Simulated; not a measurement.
**Ta₂O₅ — ¹⁸¹Ta nuclear quadrupole resonance**

Cell: a computed structure from the Materials Project (it need not be an observed phase) whose atoms were relaxed with PBE, the cell held.

Space group Pmmn:1 (No. 59); a = 3.8152, b = 12.9677, c = 3.8927 Å.

| site | Wyckoff | site symmetry | x | y | z |
| --- | --- | --- | --- | --- | --- |
| Ta | 4e | m.. | 0.0000 | 0.6458 | 0.5375 |
| O5 | 4e | m.. | 0.5000 | 0.6851 | 0.5041 |
| O9 | 4e | m.. | 0.0000 | 0.3518 | 0.0145 |
| O12 | 2b | mm2 | 0.5000 | 0.0000 | 0.4910 |

One atom of each set is listed.

Computed with an electronic-structure code: DFT, r2SCAN, plane waves and PAW, scalar-relativistic, 500 eV cutoff, Γ-centred 5×2×5 k-points, Fermi–Dirac smearing 0.02 eV.

¹⁸¹Ta: I = 7/2, Q = 3170 mb (year-2017 value). Static lattice, zero field.

(1) The simulated lines lie at 216.9, 376.6, 573.8 MHz. What are |C_Q|, η and |V_zz| at Ta?

## Answers

(1) For I = 7/2 and η = 0 the lines are |C_Q|/14 times 1, 2 and 3; η shifts the lowest up most. Here |C_Q| = 2688 MHz, η = 0.20 and |V_zz| = 35.1 × 10²¹ V/m². The calculation gives V_zz negative; the lines don't show the sign. The site has 6 O at 1.86–2.20 Å.

Without spin–orbit coupling the gradients at and beside Ta can be off by some per cent, at some sites by more. With these PAW files V_zz is typically within 2 to 3 % of all-electron values, but misses above 10 % occur on Ta.

The run took 90 s of wall time (90 s of CPU time) and 0.96 GiB at its peak, on 1 thread of Arm Neoverse N1 (aarch64; 56 cores open to the job, memory cap 2.5 GiB, no GPU), a shared host with a load of 0.9 a core.
